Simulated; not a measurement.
Theory: DFT PBE, scalar-relativistic, plane waves, PAW. All cells share a 420 eV cutoff and Γ-centred k meshes spaced at most about 0.3 Å⁻¹ (about 0.25 or finer for metals, 2π included). No spin polarisation.

Each guess is relaxed in cell and atoms at zero pressure, on a coarse mesh first where it starts far from rest and then on a converged one. The steps can't lower the symmetry of the start, but it can rise. Energies are static (0 K, no zero-point motion).

Two unrelaxed guesses for Be2ZnTe2Se:

A.

```
Be Zn Te Se
1.0
     4.25157    0.00000    0.00000
    -2.12579    3.68197    0.00000
     0.00000    0.00000    5.37067
Be Zn Te Se
2 1 2 1
Cartesian
  0.0000 2.4547 2.6853
  2.1258 1.2273 2.6853
  0.0000 0.0000 2.6853
  0.0000 0.0000 3.7543
  0.0000 0.0000 1.6164
  0.0000 0.0000 0.0000
```

B.

```
Be Zn Te Se
1.0
    -2.17239    2.17239    6.01092
     2.17239   -2.17239    6.01092
     2.17239    2.17239   -6.01092
Be Zn Te Se
2 1 2 1
Direct
  0.75000 0.25000 0.50000
  0.25000 0.75000 0.50000
  0.50000 0.50000 0.00000
  0.36218 0.36218 0.00000
  0.63782 0.63782 0.00000
  0.00000 0.00000 0.00000
```

Task: Do they relax into the same structure? If not, which is lower?

Result: No. B ends lower, by 0.64 eV/atom. A: P6/mmm at 14.0 Å³/atom → P6/mmm at 23.5 Å³/atom; B: I4/mmm at 18.9 Å³/atom → I4/mmm at 24.3 Å³/atom. Counting Se or Te atoms around Be and Zn (for each partner element, those within 1.25 times its shortest distance or 1.15 times the sum of covalent radii, where it is the nearest in units of that sum or under 1.3; the shortest distance is added where it exceeds 1.18 times the sum of covalent radii), the end of A has Be 6 from 3.6 Å, Zn 2 and the end of B has Be 4, Zn 4. End of A. Conventional cell: a = 3.876 Å, c = 10.829 Å. Around Be lie 3 Zn at 2.24 Å and 3 Be at 2.24 Å; Zn has 6 Be at 2.24 Å and 2 Te at 2.79 Å; around Te lie 1 Se at 2.63 Å and 1 Zn at 2.79 Å; Se has 2 Te at 2.63 Å. End of B. Conventional cell: a = 3.754 Å, c = 20.687 Å. Be is surrounded by 4 Te at 2.45 Å and 4 Be at 2.65 Å; Zn has 4 Se at 2.65 Å; Te is surrounded by 4 Be at 2.45 Å; Se has 4 Zn at 2.65 Å.

Ends held by symmetry can be saddle points. Weakly bound directions are ill-defined at this level, which has no dispersion term (I4/mmm), and this can change margins and order among such cells. These runs have no spin–orbit coupling, which can matter for Te.
